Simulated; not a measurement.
All numbers below come from an electronic-structure code, DFT PBE, scalar-relativistic, plane waves, PAW. Several structures of ZnBi₂O₂ were relaxed, and the powder pattern of one of them was computed from 10° to 70° in 2θ (λ = 1.5406 Å; lines under 1 % are left out).

Cu Kα1 powder pattern (kinematic, no thermal factors).
```tsv
2θ (°)	relative intensity
16.40	5
19.09	75
20.78	8
25.25	100
25.27	39
28.37	61
31.40	51
31.85	71
33.15	17
37.01	20
38.53	12
38.54	37
38.74	38
39.62	30
42.29	2
42.33	1
43.34	19
43.49	4
44.34	42
44.37	2
46.46	2
46.81	38
50.53	2
50.66	3
50.68	12
50.69	27
51.85	4
51.89	10
54.63	4
54.64	9
55.79	9
56.62	22
58.26	15
58.41	3
58.69	2
59.68	4
60.27	7
61.90	24
62.04	2
62.27	1
62.34	3
63.48	2
63.84	3
63.91	6
65.52	6
65.57	11
65.78	4
65.84	10
66.57	3
66.95	11
68.93	20
68.95	3
68.98	4
69.00	4
70.00	7
```

**Question.** Which structure gives it?
A.

```
Zn Bi O
1.0
    -3.43044    6.04822    2.93658
     3.43044   -6.04822    2.93658
     3.43044    6.04822   -2.93658
Zn Bi O
2 4 4
Cartesian
  0.0000 0.0000 4.4049
  0.0000 0.0000 1.4683
  2.6655 2.8557 2.9366
  4.1954 2.8557 0.0000
  -0.7650 3.1925 2.9366
  0.7650 3.1925 0.0000
  2.5779 4.9894 2.9366
  0.8526 1.0588 0.0000
  0.8526 -1.0588 2.9366
  2.5779 7.1071 0.0000
```

B.

```
Zn Bi O
1.0
    -3.81052    3.81052    4.18066
     3.81052   -3.81052    4.18066
     3.81052    3.81052   -4.18066
Zn Bi O
2 4 4
Direct
  0.75000 0.25000 0.50000
  0.00000 0.00000 0.00000
  0.37500 0.62500 0.75000
  0.37500 0.12500 0.75000
  0.87500 0.62500 0.25000
  0.37500 0.62500 0.25000
  0.21146 0.21146 0.00000
  0.96146 0.46146 0.50000
  0.53854 0.03854 0.50000
  0.78854 0.78854 0.00000
```

C.

```
Zn Bi O
1.0
     4.64994    0.00000    0.00000
     0.00000   10.79952    0.00000
     0.00000    0.00000    4.64438
Zn Bi O
2 4 4
Direct
  0.00000 0.00000 0.00000
  0.50000 0.50000 0.00000
  0.14394 0.34731 0.50000
  0.85606 0.65269 0.50000
  0.64394 0.15269 0.50000
  0.35606 0.84731 0.50000
  0.73967 0.12345 0.00000
  0.26033 0.87655 0.00000
  0.23967 0.37655 0.00000
  0.76033 0.62345 0.00000
```

**Answer.** C. Its strongest line, at 2θ = 25.25°, has d = λ/(2 sin θ) = 3.524 Å and is the (1 2 0) reflection of the conventional Pbam cell with a = 4.650 Å, b = 10.800 Å, c = 4.644 Å. The others have their strongest lines at 31.1° (A); 28.3° (B).

The cells needn't be stable.
